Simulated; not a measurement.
All numbers below come from DFT PBE, scalar-relativistic, plane waves, PAW. Cutoff 420 eV, Γ-centred meshes of about 0.25 Å⁻¹ or finer for metals and 0.3 Å⁻¹ for insulators (2π included), Gaussian smearing. No spin polarisation.

All energies are static (0 K, no zero-point motion).

Two relaxed structures of P₄C:

1.

```cif
data_structure
_symmetry_space_group_name_H-M 'P-3m1'
_symmetry_Int_Tables_number 164
_cell_length_a 3.1950
_cell_length_b 3.1950
_cell_length_c 7.1728
_cell_angle_alpha 90.000
_cell_angle_beta 90.000
_cell_angle_gamma 120.000
_cell_volume 63.41
loop_
_atom_site_label
_atom_site_type_symbol
_atom_site_symmetry_multiplicity
_atom_site_Wyckoff_symbol
_atom_site_fract_x
_atom_site_fract_y
_atom_site_fract_z
_atom_site_occupancy
P1 P 2 d 0.33333 0.66667 0.83069 1
P2 P 2 d 0.33333 0.66667 0.35935 1
C1 C 1 a 0.00000 0.00000 0.00000 1
```

2.

```cif
data_structure
_symmetry_space_group_name_H-M 'I-43m'
_symmetry_Int_Tables_number 217
_cell_length_a 5.2409
_cell_length_b 5.2409
_cell_length_c 5.2409
_cell_angle_alpha 90.000
_cell_angle_beta 90.000
_cell_angle_gamma 90.000
_cell_volume 143.95
loop_
_atom_site_label
_atom_site_type_symbol
_atom_site_symmetry_multiplicity
_atom_site_Wyckoff_symbol
_atom_site_fract_x
_atom_site_fract_y
_atom_site_fract_z
_atom_site_occupancy
P1 P 8 c 0.29325 0.29325 0.70675 1
C1 C 2 a 0.00000 0.00000 0.00000 1
```

Question: Which form is favoured at zero pressure, and by what margin per atom?

Answer: Cell 1 is lower, by 55 meV/atom. Cell 1 has space group P-3m1 (No. 164), 12.7 Å³/atom and no gap on its mesh; cell 2 has space group I-43m (No. 217), 14.4 Å³/atom and no gap. Counting P atoms around C (those within 1.25 times the shortest such distance or 1.15 times the sum of covalent radii, 1.27 where that leaves under three; the shortest distance is added where it exceeds 1.18 times the sum of covalent radii), cell 1 has C 6 from 2.2 Å and cell 2 has C 4. Cell 1 holds P–P nets (shortest 2.29 Å); in cell 2 the shortest P–P distance is 2.70 Å, near bonding range too. Even the lower one lies +0.76 eV/atom against the reference forms of the elements (uncorrected), so neither is stable at this level. In cell 1, around P on its first site lie 3 C at 2.21 Å and 3 P at 2.29 Å; P on its second site has 3 P at 2.29 Å; C has 6 P at 2.21 Å. In cell 2, P is surrounded by 1 C at 1.88 Å; C is surrounded by 4 P at 1.88 Å. Both come from trial cells of a structure search, whose lowest cell (P-1, 15.9 Å³/atom) lies 0.44 eV/atom below the lower of the two.

No dispersion correction is applied, so the spacing and binding between layers, chains or molecules are poorly described (P-3m1), and this can change margins and order among such cells. Trial moments fell under 0.15 μB along the way in P-3m1 and I-43m; another start might hold them. With atoms moved at random, cell 1 (by 0.44 eV/atom) fell into a lower structure. Cell 2 had no clear such test and can be a saddle point. Some candidate types were left out of the draw beforehand, so a known form may be missing.

Wall-clock times, where recorded: PBE single point (4 runs, 5 atoms), 3.4 to 4.8 s each; PBE cell relaxation (3 runs, 5 to 10 atoms), 9 s to 3.3 min each. They ran on one thread of Intel Xeon 6975P-C (Granite Rapids). Launch command: `dft run input.yaml --threads 1 --pin off --max-ram 2560MiB --backend cpu --events-out ev --progress --plain --runs-dir out`. Each time covers all that its run computed. The hosts were shared with other jobs. The program was a development build.
